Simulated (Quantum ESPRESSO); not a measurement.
# AgAu (P4/mmm) in Quantum ESPRESSO: convergence with wavefunction cutoff

Aim: find how far wavefunction cutoff must go before the results for AgAu settle, at PBE. This setting moves, with any that are tied to it; all else stays.

Everything below comes from runs of Quantum ESPRESSO 7.5. Logs are shortened: lines on timing, memory, paths and dates and some standing lists are left out, and cuts for length are marked.

## (1) The structure

Symmetry: P4/mmm, No. 123, tetragonal system. The conventional cell has a = 3.057 Å, b = 3.057 Å, c = 4.295 Å, α = 90.00°, β = 90.00°, γ = 90.00°. Around Ag (site symmetry 4/mmm) lie 8 Au at 3.05 Å and 4 Ag at 3.06 Å. Around Au (site symmetry 4/mmm) lie 8 Ag at 3.05 Å and 4 Au at 3.06 Å.

The cell was built by a generator and needn't be a form met in nature.

## (2) With wavefunction cutoff 24 Ry

Contents of pw.in:

```
&CONTROL
  calculation = 'scf'
  prefix = 'pwscf'
  outdir = './tmp'
  pseudo_dir = './pseudo'
  tprnfor = .true.
  tstress = .true.
  disk_io = 'nowf'
/
&SYSTEM
  ibrav = 0
  nat = 2
  ntyp = 2
  ecutwfc = 24
  nbnd = 27
  occupations = 'smearing'
  smearing = 'fd'
  degauss = 0.00367493
/
&ELECTRONS
  conv_thr = 4d-10
  electron_maxstep = 120
  mixing_beta = 0.5
/
ATOMIC_SPECIES
Ag   107.8682 Ag_ONCV_PBE-1.0.oncvpsp.upf
Au   196.9666 Au_ONCV_PBE-1.0.oncvpsp.upf
CELL_PARAMETERS angstrom
   3.0573803200    0.0000000000    0.0000000000
   0.0000000000    3.0573803200    0.0000000000
   0.0000000000    0.0000000000    4.2952929800
ATOMIC_POSITIONS crystal
Ag     0.0000000000    0.0000000000    0.0000000000
Au     0.5000000000    0.5000000000    0.5000000000
K_POINTS automatic
9 9 6 0 0 0
```

Potentials or basis: SSSP 1.3 efficiency PBE.

On the command line:

```bash
$ OMP_NUM_THREADS=1 pw.x -in pw.in > pw.out
```

pw.out:

```text
This program is part of the open-source Quantum ESPRESSO suite
     for quantum simulation of materials; please cite
[... 9 lines left out ...]
     --------------------
     sticks:   dense  smooth     PW     G-vecs:    dense   smooth      PW
     Sum         253     253     89                 4277     4277     855

     Using Slab Decomposition

     bravais-lattice index     =            0
     lattice parameter (alat)  =       5.7776  a.u.
     unit-cell volume          =     270.9495 (a.u.)^3
     number of atoms/cell      =            2
     number of atomic types    =            2
     number of electrons       =        38.00
     number of Kohn-Sham states=           27
     kinetic-energy cutoff     =      24.0000  Ry
     charge density cutoff     =      96.0000  Ry
     scf convergence threshold =      4.0E-10
     mixing beta               =       0.5000
     number of iterations used =            8  plain     mixing
     Exchange-correlation= PBE
                           (   1   4   3   4   0   0   0)

     celldm(1)=   5.777611  celldm(2)=   0.000000  celldm(3)=   0.000000
     celldm(4)=   0.000000  celldm(5)=   0.000000  celldm(6)=   0.000000

     crystal axes: (cart. coord. in units of alat)
               a(1) = (   1.000000   0.000000   0.000000 )
               a(2) = (   0.000000   1.000000   0.000000 )
               a(3) = (   0.000000   0.000000   1.404893 )

     reciprocal axes: (cart. coord. in units 2 pi/alat)
               b(1) = (  1.000000  0.000000  0.000000 )
               b(2) = (  0.000000  1.000000  0.000000 )
               b(3) = (  0.000000  0.000000  0.711798 )

     PseudoPot. # 1 for Ag read from file:
     Ag_ONCV_PBE-1.0.oncvpsp.upf
     Pseudo is Norm-conserving, Zval = 19.0
     Generated using ONCVPSP code by D. R. Hamann
     Using radial grid of 1398 points,  6 beta functions with:
                l(1) =   0
                l(2) =   0
                l(3) =   1
                l(4) =   1
                l(5) =   2
                l(6) =   2

     PseudoPot. # 2 for Au read from file:
     Au_ONCV_PBE-1.0.oncvpsp.upf
     Pseudo is Norm-conserving, Zval = 19.0
     Generated using ONCVPSP code by D. R. Hamann
     Using radial grid of 1278 points,  8 beta functions with:
                l(1) =   0
                l(2) =   0
                l(3) =   1
                l(4) =   1
                l(5) =   2
                l(6) =   2
                l(7) =   3
                l(8) =   3

     atomic species   valence    mass     pseudopotential
     Ag               19.00   107.86820     Ag( 1.00)
     Au               19.00   196.96660     Au( 1.00)

     16 Sym. Ops., with inversion, found

   Cartesian axes

     site n.     atom                  positions (alat units)
         1        Ag     tau(   1) = (   0.0000000   0.0000000   0.0000000  )
         2        Au     tau(   2) = (   0.5000000   0.5000000   0.7024466  )

     number of k points=    60  Fermi-Dirac smearing, width (Ry)=  0.0037
                       cart. coord. in units 2pi/alat
        k(    1) = (   0.0000000   0.0000000   0.0000000), wk =   0.0041152
        k(    2) = (   0.0000000   0.0000000   0.1186330), wk =   0.0082305
        k(    3) = (   0.0000000   0.0000000   0.2372660), wk =   0.0082305
        k(    4) = (   0.0000000   0.0000000  -0.3558989), wk =   0.0041152
        k(    5) = (   0.0000000   0.1111111   0.0000000), wk =   0.0164609
        k(    6) = (   0.0000000   0.1111111   0.1186330), wk =   0.0329218
[... 52 lines left out ...]
        k(   59) = (   0.4444444   0.4444444   0.2372660), wk =   0.0329218
        k(   60) = (   0.4444444   0.4444444  -0.3558989), wk =   0.0164609

     Dense  grid:     4277 G-vectors     FFT dimensions: (  20,  20,  25)

     Initial potential from superposition of free atoms

     starting charge      37.9996, renormalised to      38.0000
     Starting wfcs are   20 randomized atomic wfcs +    7 random wfcs

     Self-consistent Calculation

     iteration #  1     ecut=    24.00 Ry     beta= 0.50
     Davidson diagonalization with overlap
     ethr =  1.00E-02,  avg # of iterations =  5.9

     Threshold (ethr) on eigenvalues was too large:
     Diagonalizing with lowered threshold

     Davidson diagonalization with overlap
     ethr =  6.80E-04,  avg # of iterations =  1.4

     total energy              =    -560.08369217 Ry
     estimated scf accuracy    <       0.26065232 Ry

     iteration #  2     ecut=    24.00 Ry     beta= 0.50
     Davidson diagonalization with overlap
     ethr =  6.86E-04,  avg # of iterations =  2.0

     total energy              =    -560.11923878 Ry
     estimated scf accuracy    <       0.04298568 Ry

     iteration #  3     ecut=    24.00 Ry     beta= 0.50
     Davidson diagonalization with overlap
     ethr =  1.13E-04,  avg # of iterations =  3.2

     total energy              =    -560.12178720 Ry
     estimated scf accuracy    <       0.00991106 Ry
[... 26 lines left out ...]
     total energy              =    -560.12397723 Ry
     estimated scf accuracy    <       0.00000005 Ry

     iteration #  8     ecut=    24.00 Ry     beta= 0.50
     Davidson diagonalization with overlap
     ethr =  1.21E-10,  avg # of iterations =  2.0

     total energy              =    -560.12397724 Ry
     estimated scf accuracy    <          2.2E-09 Ry

     iteration #  9     ecut=    24.00 Ry     beta= 0.50
     Davidson diagonalization with overlap
     ethr =  5.81E-12,  avg # of iterations =  1.9

     End of self-consistent calculation

          k = 0.0000 0.0000 0.0000 (   537 PWs)   bands (ev):

   -92.4512 -80.5448 -42.5523 -42.5353 -42.5353 -42.3549 -42.3138 -42.3138
     7.9075   9.9416  10.1351  11.2855  11.2855  11.3599  11.9687  12.0922
    13.7214  13.9225  13.9225  17.2007  20.6864  25.1803  25.1803  30.8008
    30.9088  32.4585  33.5189

          k = 0.0000 0.0000 0.1186 (   537 PWs)   bands (ev):

   -92.4511 -80.5447 -42.5420 -42.5172 -42.5172 -42.3520 -42.3308 -42.3308
     8.1611  10.0073  10.0929  11.2734  11.4566  11.4566  12.2100  12.2409
    13.5605  13.5605  13.6611  15.5449  22.7842  25.6585  25.6585  30.8175
    30.8190  32.3926  32.7162

          k = 0.0000 0.0000 0.2373 (   556 PWs)   bands (ev):

   -92.4535 -80.5470 -42.5748 -42.5689 -42.5689 -42.4048 -42.4048 -42.3750
     8.8409  10.1308  10.2546  10.9987  11.5145  11.5145  11.9196  12.1263
    12.9563  12.9563  13.2023  13.4453  26.4061  26.9685  26.9685  30.6949
    30.8037  31.1168  31.1168
[... 388 lines left out ...]
   -92.4492 -80.5417 -42.5761 -42.5647 -42.5314 -42.3934 -42.3715 -42.3443
    10.2730  10.4659  10.5465  10.6433  11.9923  12.0754  12.4836  13.0078
    13.0533  14.0005  17.8053  19.5652  19.9012  21.5710  22.1638  23.2032
    24.2341  25.2951  33.5074

          k = 0.4444 0.4444-0.3559 (   536 PWs)   bands (ev):

   -92.4497 -80.5422 -42.5735 -42.5625 -42.5578 -42.3911 -42.3835 -42.3710
    10.5630  10.7962  10.9405  11.0297  11.3084  11.4061  12.1019  12.7824
    12.9901  13.9976  18.3364  19.8731  20.9739  21.2245  21.7341  21.8175
    24.1481  24.8611  35.3972

     the Fermi energy is    15.5770 ev

!    total energy              =    -560.12397724 Ry
     estimated scf accuracy    <          3.2E-10 Ry
     smearing contrib. (-TS)   =      -0.00053340 Ry
     internal energy E=F+TS    =    -560.12344384 Ry

     The total energy is F=E-TS. E is the sum of the following terms:
     one-electron contribution =    -228.40062293 Ry
     hartree contribution      =     126.17553608 Ry
     xc contribution           =     -51.86932694 Ry
     ewald contribution        =    -406.02903006 Ry

     convergence has been achieved in   9 iterations

     Forces acting on atoms (cartesian axes, Ry/au):

     atom    1 type  1   force =     0.00000000    0.00000000    0.00000000
     atom    2 type  2   force =     0.00000000    0.00000000    0.00000000

     Total force =     0.000000     Total SCF correction =     0.000000

     Computing stress (Cartesian axis) and pressure

          total   stress  (Ry/bohr**3)                   (kbar)     P=    -4174.17
  -0.02835582   0.00000000   0.00000000        -4171.28        0.00        0.00
   0.00000000  -0.02835582   0.00000000            0.00    -4171.28        0.00
   0.00000000   0.00000000  -0.02841474            0.00        0.00    -4179.95

=------------------------------------------------------------------------------=
   JOB DONE.
=------------------------------------------------------------------------------=
```

It took 8 s on 1 thread of Intel Xeon Platinum 8124M at 3.00GHz (Skylake/Cascade Lake), shared host; peak memory 0.05 GiB.

What came out:

* Free energy: -7620.8749 eV
* Pressure: -417.4 GPa
* Band gap on the k mesh: none (metal or under the smearing width)

## (3) With wavefunction cutoff 30 Ry

pw.in, as its differences from that of step 2:

```diff
@@ -13,3 +13,3 @@
   ntyp = 2
-  ecutwfc = 24
+  ecutwfc = 30
   nbnd = 27
```

Potentials or basis: SSSP 1.3 efficiency PBE.

On the command line:

```bash
$ OMP_NUM_THREADS=1 pw.x -in pw.in > pw.out
```

It took 15 s on 1 thread of Intel Xeon Platinum 8124M at 3.00GHz (Skylake/Cascade Lake), shared host; peak memory 0.05 GiB.

Results:

```
Free energy            : -7641.3310 eV
Pressure               : -127.6 GPa
Band gap on the k mesh : none (metal or under the smearing width)
```

## (4) With wavefunction cutoff 36 Ry

pw.in, as its differences from that of step 3:

```diff
@@ -13,3 +13,3 @@
   ntyp = 2
-  ecutwfc = 30
+  ecutwfc = 36
   nbnd = 27
```

On the command line:

```bash
$ OMP_NUM_THREADS=1 pw.x -in pw.in > pw.out
```

It took 18 s on 1 thread of Intel Xeon Platinum 8124M at 3.00GHz (Skylake/Cascade Lake), shared host; peak memory 0.06 GiB.

What came out:

```yaml
Free_energy: -7645.6253 eV
Pressure: -35.8 GPa
Band_gap_on_the_k_mesh: none (metal or under the smearing width)
```

## (5) With wavefunction cutoff 42 Ry

pw.in, as its differences from that of step 4:

```diff
@@ -13,3 +13,3 @@
   ntyp = 2
-  ecutwfc = 36
+  ecutwfc = 42
   nbnd = 27
```

On the command line:

```bash
$ OMP_NUM_THREADS=1 pw.x -in pw.in > pw.out
```

Run time: 23 s. Hardware: 1 thread of Intel Xeon Platinum 8124M at 3.00GHz (Skylake/Cascade Lake), shared host; peak memory 0.07 GiB.

What came out:

* Free energy: -7646.3357 eV
* Pressure: -13.4 GPa
* Band gap on the k mesh: none (metal or under the smearing width)

## (6) With wavefunction cutoff 48 Ry

pw.in, as its differences from that of step 5:

```diff
@@ -13,3 +13,3 @@
   ntyp = 2
-  ecutwfc = 42
+  ecutwfc = 48
   nbnd = 27
```

Potentials or basis: SSSP 1.3 efficiency PBE.

On the command line:

```bash
$ OMP_NUM_THREADS=1 pw.x -in pw.in > pw.out
```

Run time: 21 s. Hardware: 1 thread of Intel Xeon Platinum 8124M at 3.00GHz (Skylake/Cascade Lake), shared host; peak memory 0.08 GiB.

It converged, with:

```
Free energy            : -7646.4038 eV
Pressure               : -10.0 GPa
Band gap on the k mesh : none (metal or under the smearing width)
```

## (7) With wavefunction cutoff 54 Ry

pw.in, as its differences from that of step 6:

```diff
@@ -13,3 +13,3 @@
   ntyp = 2
-  ecutwfc = 48
+  ecutwfc = 54
   nbnd = 27
```

On the command line:

```bash
$ OMP_NUM_THREADS=1 pw.x -in pw.in > pw.out
```

Run time: 34 s. Hardware: 1 thread of Intel Xeon Platinum 8124M at 3.00GHz (Skylake/Cascade Lake), shared host; peak memory 0.1 GiB.

The run converged. Its results:

```
Free energy            : -7646.4066 eV
Pressure               : -9.8 GPa
Band gap on the k mesh : none (metal or under the smearing width)
```

## (8) With wavefunction cutoff 60 Ry

pw.in, as its differences from that of step 7:

```diff
@@ -13,3 +13,3 @@
   ntyp = 2
-  ecutwfc = 54
+  ecutwfc = 60
   nbnd = 27
```

On the command line:

```bash
$ OMP_NUM_THREADS=1 pw.x -in pw.in > pw.out
```

It took 38 s on 1 thread of Intel Xeon Platinum 8124M at 3.00GHz (Skylake/Cascade Lake), shared host; peak memory 0.11 GiB.

Results (log left out):

| Quantity | Value |
| --- | --- |
| Free energy | -7646.4079 eV |
| Pressure | -9.8 GPa |
| Band gap on the k mesh | none (metal or under the smearing width) |

## (9) With wavefunction cutoff 72 Ry

pw.in, as its differences from that of step 8:

```diff
@@ -13,3 +13,3 @@
   ntyp = 2
-  ecutwfc = 60
+  ecutwfc = 72
   nbnd = 27
```

Potentials or basis: SSSP 1.3 efficiency PBE.

On the command line:

```bash
$ OMP_NUM_THREADS=1 pw.x -in pw.in > pw.out
```

It took 39 s on 1 thread of Intel Xeon Platinum 8124M at 3.00GHz (Skylake/Cascade Lake), shared host; peak memory 0.14 GiB.

Results (log left out):

* Free energy: -7646.4089 eV
* Pressure: -9.8 GPa
* Band gap on the k mesh: none (metal or under the smearing width)

## (10) With wavefunction cutoff 90 Ry

pw.in, as its differences from that of step 9:

```diff
@@ -13,3 +13,3 @@
   ntyp = 2
-  ecutwfc = 72
+  ecutwfc = 90
   nbnd = 27
```

On the command line:

```bash
$ OMP_NUM_THREADS=1 pw.x -in pw.in > pw.out
```

It took 64 s on 1 thread of Intel Xeon Platinum 8124M at 3.00GHz (Skylake/Cascade Lake), shared host; peak memory 0.17 GiB.

The run converged. Its results:

* Free energy: -7646.4094 eV
* Pressure: -9.8 GPa
* Band gap on the k mesh: none (metal or under the smearing width)

## (11) Result

```tsv
wavefunction cutoff	energy less the tightest run, at zero smearing (meV/atom)	pressure (GPa)	SCF cycles	CPU time (s)	peak memory (GiB)
24 Ry	12767.23	-417.42	9	8	0.05
30 Ry	2539.22	-127.60	9	15	0.05
36 Ry	392.05	-35.79	9	18	0.06
42 Ry	36.82	-13.36	9	23	0.07
48 Ry	2.79	-9.98	9	21	0.08
54 Ry	1.42	-9.79	9	34	0.1
60 Ry	0.76	-9.80	9	38	0.11
72 Ry	0.24	-9.76	9	39	0.14
90 Ry	0.00	-9.77	9	64	0.17
```

Against the tightest run, the energy stays within 1 meV/atom from 60 Ry on; the pressure stays within 0.1 GPa from 54 Ry on. The tightest run that finished is the yardstick and may itself not be fully converged.
